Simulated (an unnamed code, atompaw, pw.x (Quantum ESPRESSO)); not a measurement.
N: does the PAW (atompaw) potential hold in the solid?

N (Z = 7), PAW, made with atompaw 4.2.0.5 (PBE, scalar-relativistic). Core [He], reference 2s2 2p3. Waves: 2s (bound): rc 1.05 bohr; 2s channel at 0.8 Ry: rc 1.05 bohr; 2p (bound): rc 2.05 bohr; 2p channel at 0.45 Ry: rc 2.05 bohr; 3d channel at -0.1 Ry: rc 2.05 bohr; 3d channel at 1.15 Ry: rc 2.05 bohr. Local part: ultrasoft scheme with l = 3 at 1 Ry, radius 1.40 bohr. Core correction: smooth core density matched at 1.55 bohr. Augmentation charge: sinc compensation charge, radius 1.65 bohr; PAW radius 2.05 bohr; waves and projectors: custom polynom gramschmidtortho.

Atomic tests: cutoffs needed: 35 Ry and 50 Ry (the cutoffs (Ry, on a coarse ladder) from which the occupation-weighted sum of valence levels, in a spherical-Bessel basis at the reference potential, stays within 10 and 1 mRy of its value at 400 Ry); ghost test: no extra level below or beside the all-electron valence levels (s, p, d, f tested) (spherical-Bessel basis up to 400 Ry, 20 bohr box); lowest eigenvalue of the overlap operator: 0.76 (s channel).

Crystal test: sc N in pw.x 7.5, no spin, 17³ k-points, Fermi–Dirac smearing 0.01 Ry, cutoffs 60/600 Ry. The reference is all-electron LAPW (unnamed code) with the same functional, mesh and smearing; V0 and B0 come from Birch–Murnaghan fits to the pressures at five volumes. Errors are pseudo minus all-electron; Δ is the rms difference of the E(V) curves that follow from these fits, minima aligned, over ±6 % about the mean V0. Mesh and smearing are coarse, so the numbers serve the comparison and aren't converged zero-temperature values; the lattice is a test structure that the element need not adopt. Spin polarisation is left out.

All-electron: a0 = 1.866 Å (V0 = 6.50 Å³/atom), B0 = 181.9 GPa.

Question: How far does the potential miss the all-electron equation of state?

Answer: mean pressure error (GPa): +0.28; a0 (Å): 1.867; a0 error (%): +0.06; B0 error (%): +0.9; Δ (meV/atom): 0.5. The largest radius (2.05 bohr) exceeds half the bond length (1.78 bohr), so the spheres overlap, which is one possible source of error among others.

```csv
V (Å³/atom),P all-electron (GPa),P pseudo (GPa)
6.337,4.71,5.10
6.503,-0.18,0.13
6.670,-4.61,-4.33
6.837,-8.71,-8.49
7.003,-12.52,-12.33
```

Question: At the middle volume, how do free energy and pressure move when the wave cutoff is lowered (ecutrho held at 600 Ry)?

Answer:

```json
{"cutoff (Ry)": "27", "shift of F (meV/atom)": "+238.1", "shift of P (GPa)": "-13.16"}
{"cutoff (Ry)": "36", "shift of F (meV/atom)": "+68.0", "shift of P (GPa)": "-6.41"}
{"cutoff (Ry)": "48", "shift of F (meV/atom)": "+6.2", "shift of P (GPa)": "-1.19"}
```

The 8 pw.x runs together took about 38 s on one core of a shared server CPU.
